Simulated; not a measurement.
## Infrared modes and screening in SnO2 (cubic fluorite sites, Fm-3m)

Perturbation theory with PBEsol in a plane-wave code on the PBEsol cell, ground state and force constants on a 6×6×6 mesh. Spin-unpolarised throughout. Whether this structure exists isn't addressed.

It is cubic, Fm-3m (No. 225); a = 5.084 Å in the conventional setting, 10.95 Å³ an atom. Sn is surrounded by 8 O at 2.20 Å; O is surrounded by 4 Sn at 2.20 Å.

Space group Fm-3m (No. 225). a = 5.084 Å, b = 5.084 Å, c = 5.084 Å, α = 90.00°, β = 90.00°, γ = 90.00°

| atom | site | symmetry | x | y | z |
| --- | --- | --- | --- | --- | --- |
| Sn | 4a | m-3m | 0.0000 | 0.0000 | 0.0000 |
| O | 8c | -43m | 0.2500 | 0.2500 | 0.7500 |

Optical modes without the longitudinal term:

| ω (cm⁻¹) | degeneracy | IR intensity, summed over the level ((D/Å)²/amu) |
| --- | --- | --- |
| 308 | 3 | 57.13 |
| 516 | 3 | 0.00 |

All optical modes at Γ are real, from 308 to 516 cm⁻¹ without the longitudinal term; this says nothing of other wave vectors. With the long-range field the highest mode reaches 553 cm⁻¹. By the program's warning the force constants, and with them frequencies and ε⁰, aren't converged on this mesh. Of the real levels 1 is infrared active, the strongest at 308 cm⁻¹.

ε∞: 5.84 in all directions. With the ions relaxed, ε⁰ is 18.9 in all directions. Born charges, averaged over directions: Sn +4.56, O -2.28 e.

With one polar mode in a cubic crystal the Lyddane-Sachs-Teller relation applies: (ω_LO/ω_TO)² = (553.4/307.8)² = 3.234, and ε⁰/ε∞ = 18.893/5.842 = 3.234. The refractive index √ε∞ is 2.42.

For comparison, on the r2SCAN cell the mean ε∞ is 4.98 with r2SCAN (ground state on 8×8×8; least gap 0.84 eV).

No spin-orbit coupling is included; it can move band edges with weight on the heavy atoms by tenths of an eV.

Time and hardware: 7 timed runs behind this took 1.3 to 44 s of wall time each (median 6.2 s), on 2 threads of AMD EPYC 7R13 (Zen 3). Among them: PBE band structure (3 atoms), 1.3 s; r2SCAN single point (3 atoms), 1.9 s; PBEsol relaxation (3 atoms), 3.5 s; r2SCAN relaxation (3 atoms), 6.2 s; PBE relaxation (3 atoms), 7.3 s; PBEsol phonon run, 19 s. This isn't a like-for-like benchmark. The hosts were shared, so the times are rough. The program was a development build.
